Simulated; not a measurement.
**HfGe: convergence with n extra bands**

HfGe:

```
Hf Ge
1.0
     3.59577    0.00000    0.00000
     0.00000    3.59577    0.00000
     0.00000    0.00000    3.59577
Hf Ge
1 1
Cartesian
  -0.0120 0.0127 0.0512
  1.7816 1.8132 1.7867
```

The cell was built by a generator and needn't be a form met in nature.

The cell isn't the ideal one: atoms moved at random, drawn with an rms of 0.05 Å.

```yaml
Program: an electronic-structure code
Task: convergence study
Functional: PBE
Potentials_or_basis: JTH PAW
Cutoff: "1230 eV (not typed: the program's choice for these potentials)"
k_mesh: 5 × 5 × 5
Occupations: gaussian, width 0.05 eV
Spin: no spin polarisation
Hubbard_terms: Hf d U = 3.5 eV
```

These are the settings of the first run; the series varies n extra bands, with any setting tied to it.

Hardware: 2 threads of Arm Neoverse V2 (shared host).

```tsv
n extra bands	energy less the tightest run, at zero smearing (meV/atom)	SCF cycles	CPU time (s)	peak memory (GiB)
1	0.00	12	29	0.62
2	0.00	12	26	0.62
4	0.00	12	28	0.63
8	0.00	12	32	0.65
16	0.00	12	41	0.73
32	0.00	12	59	0.9
```

Against the tightest run, the energy stays within 1 meV/atom from 1 on. The tightest run that finished is the yardstick and may itself not be fully converged.

Caveat, for the tightest run too: U without spin polarisation on a metal has little footing; the U is typed as a test and isn't derived for this compound. Spin-orbit coupling is left out, which matters for the levels of Hf.
